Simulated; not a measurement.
7 guesses for BeS₂ and where they end

Theory: DFT PBE, scalar-relativistic, plane waves, PAW. All cells share a 420 eV cutoff and Γ-centred k meshes spaced at most about 0.3 Å⁻¹ (about 0.25 or finer for metals, 2π included). No spin polarisation in the final relaxations.

Each guess was relaxed in cell and atoms at zero pressure, within the symmetry of its start. All energies are static (0 K, no zero-point motion). Coordination counts S atoms around Be (those within 1.25 times the shortest such distance or 1.15 times the sum of covalent radii; the shortest distance is added where it is long for a bond).

```csv
guess,made from,start group,V start (Å³/atom),end group,V end (Å³/atom),coordination at the end,gap on mesh (eV),E over the lowest end (meV/atom)
1,Te2Au type,P-3m1,14.7,P-3m1 (cadmium iodide),14.2,Be 6,0,0
2,ZrO2 type,Fm-3m,17.1,Fm-3m (fluorite),15.3,Be 8 from 2.5 Å,0,314
3,ErAu2 type,I4/mmm,16.8,I4/mmm,16.5,Be 8 from 2.5 Å,0,335
4,Au2S type,Pn-3m,18.0,Pn-3m (anti-cuprite),17.1,Be 4,0,137
5,Ga2Cu type,P4/mmm,17.0,P4/mmm,15.5,Be 8 from 2.5 Å,0,274
6,HoHg2 type,P6/mmm,16.3,?,?,?,?,?
7,random cell,I4/mmm,18.3,I4/mmm,16.3,Be 4,0,196
```

Guess 6 as it starts:

```cif
data_structure
_symmetry_space_group_name_H-M 'P6/mmm'
_symmetry_Int_Tables_number 191
_cell_length_a 4.3093
_cell_length_b 4.3093
_cell_length_c 3.0402
_cell_angle_alpha 90.000
_cell_angle_beta 90.000
_cell_angle_gamma 120.000
_cell_volume 48.89
loop_
_atom_site_label
_atom_site_type_symbol
_atom_site_symmetry_multiplicity
_atom_site_Wyckoff_symbol
_atom_site_fract_x
_atom_site_fract_y
_atom_site_fract_z
_atom_site_occupancy
Be1 Be 1 a 0.00000 0.00000 0.00000 1
S1 S 2 d 0.66667 0.33333 0.50000 1
```

Problem. Fill in the missing row: what does this guess relax into, and where does it rank?

Solution. It ends in space group P6/mmm (No. 191), with a = 4.137 Å, c = 3.066 Å, 15.1 Å³/atom and no gap. It lies 1.00 eV/atom over the lowest end, above guess 3 and so the highest of the set. Counting S atoms around Be, this end has Be 12 from 2.8 Å and the lowest (guess 1) has Be 6. This end holds S–S nets (shortest 2.39 Å); in the lowest (guess 1) the shortest S–S distance is 2.82 Å.

Space group P6/mmm (No. 191). a = 4.137 Å, b = 4.137 Å, c = 3.066 Å, α = 90.00°, β = 90.00°, γ = 120.00°
```tsv
atom	site	symmetry	x	y	z
Be	1a	6/mmm	0.0000	0.0000	0.0000
S	2d	-6m2	0.6667	0.3333	0.5000
```

The zero of energy is the elements' standard structures at the same level; no fitted shifts are applied.

Problem. Is the lowest end bound against the elements?

Solution. Too close to call: its formation energy is −0.01 eV/atom. The formation energy is too near zero to say whether this cell lies below the elements.

No dispersion correction is applied, so the spacing and binding between layers, chains or molecules are poorly described (P-3m1, I4/mmm at 16.5 Å³/atom, P6/mmm), and this can change margins and order among such cells. A magnetic state wasn't ruled out in cells without spin, among them Pn-3m. The reference form of S is held partly by dispersion forces, which this level lacks. Cells relaxed within their symmetry can be saddle points. A lower structure may well exist outside this small set. Some types were kept out of the candidates beforehand, so the set may lack a known form.

Run times: 7 of the runs behind this (PBE cell relaxation; inputs of 3 to 6 atoms) took 11 s to 2.7 min of wall time each (median 51 s), on one thread of Arm Neoverse V1. Launch command: `dft run input.yaml --threads 1 --pin off --max-ram 2560MiB --backend cpu --events-out ev --progress --plain --runs-dir out`. The hosts were shared, so the times are rough. The program was a development build.
